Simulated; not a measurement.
# Structure search for Al3BSb2

Theory: DFT PBE, scalar-relativistic, plane waves, PAW. All cells share a 420 eV cutoff and Γ-centred k meshes spaced at most about 0.3 Å⁻¹ (about 0.25 or finer for metals, 2π included). No spin polarisation.

Energies over the elements count from the elements' standard structures at the same level, with no fitted energy shifts.

Temperature and zero-point effects are left out. The comparison covers the computed candidates alone. The k mesh leaves some 4 meV/atom of noise in the energy of each metallic cell. Weakly bound directions are ill-defined at this level, which has no dispersion term (Cmmm), and this can change margins and order among such cells. These runs have no spin–orbit coupling, which can matter for Sb.

Invented guesses were relaxed alike, and ends that match in structure were merged. ΔE counts from the first row. Coordination counts B or Sb atoms around Al (for each partner element, those within 1.25 times its shortest distance or 1.15 times the sum of covalent radii, where it is the nearest in units of that sum or under 1.3; a plus sign parts groups by distance over the sum of covalent radii; a slash parts the counts of unlike sites). The ends were matched against large subsets of the Crystallography Open Database and the Materials Project, so a missing match doesn't prove that a structure is unreported.

```csv
#,reached from,type and space group,atoms,Å³/atom,coordination,ΔE (meV/atom),gap on mesh (eV),in databases
1,Li2BiO3 type (Cmmm),Cmmm (No. 65),6,21.6,Al 2/4,0,0.00,no match
2,"a relaxed cell, shaken at random and relaxed again",R-3m (No. 166),6,20.4,Al 4/6,58,0.00,no match
3,a cell proposed by chemical analogy,Imm2 (No. 44),6,22.9,Al 4,85,0.00,no match
4,a cell proposed by chemical analogy,P-3m1 (No. 164),6,19.1,Al 6,95,0.00,no match
5,a cell proposed by chemical analogy,Cmc2_1 (No. 36),12,23.4,Al 4,123,0.00,no match
6,a cell proposed by chemical analogy,I-4m2 (No. 119),6,23.6,Al 4,151,0.00,no match
7,Dy2Ga3Co type (Cm),Cm (No. 8),6,21.0,Al 3+1/4,186,0.00,no match
```

The lowest: Space group Cmmm (No. 65), orthorhombic, a = 4.280 Å, b = 18.450 Å, c = 3.285 Å. Al on a site of symmetry m2m has 2 B at 2.14 Å, 2 Sb at 2.73 Å and 1 Al at 2.75 Å; Al on a site of symmetry mmm is surrounded by 2 B at 2.14 Å; B has 6 Al at 2.14 Å; around Sb lie 2 Al at 2.73 Å. Its energy over the elements is +0.07 eV/atom. A positive value: parting into the elements would lower its energy. An observed structure of this formula, if there is one, may be missing.

```yaml
crystal:
  lattice:
    - [2.14010, -9.22517, 0.00000]
    - [2.14010, 9.22517, 0.00000]
    - [0.00000, 0.00000, 3.28545]
  atoms:
    - { symbol: Al, position: [0.07442, 0.92558, 0.50000] }
    - { symbol: Al, position: [0.92558, 0.07442, 0.50000] }
    - { symbol: Al, position: [0.50000, 0.50000, 0.00000] }
    - { symbol: B, position: [0.00000, 0.00000, 0.00000] }
    - { symbol: Sb, position: [0.66615, 0.33385, 0.50000] }
    - { symbol: Sb, position: [0.33385, 0.66615, 0.50000] }
```

The second: Space group R-3m (No. 166), trigonal, a = 3.597 Å, c = 32.737 Å. Al on a site of symmetry 3m has 3 B at 2.25 Å, 3 Al at 2.69 Å and 1 Sb at 2.79 Å; Al on a site of symmetry -3m has 6 Sb at 2.76 Å; around B lie 6 Al at 2.25 Å; Sb is surrounded by 4 Al at 2.76–2.79 Å. Counting B or Sb atoms around Al, the first has Al 2/4 and the second has Al 4/6. Cells relaxed within their symmetry can be saddle points.

Space group R-3m:H (No. 166). a = 3.597 Å, b = 3.597 Å, c = 32.737 Å, α = 90.00°, β = 90.00°, γ = 120.00°
```csv
atom,site,symmetry,x,y,z
Al,6c,3m,0.0000,0.0000,0.1929
Al,3a,-3m,0.0000,0.0000,0.0000
B,3b,-3m,0.3333,0.6667,0.1667
Sb,6c,3m,0.0000,0.0000,0.2780
```

Some candidate types were left out of the draw beforehand, so a known form may be missing.
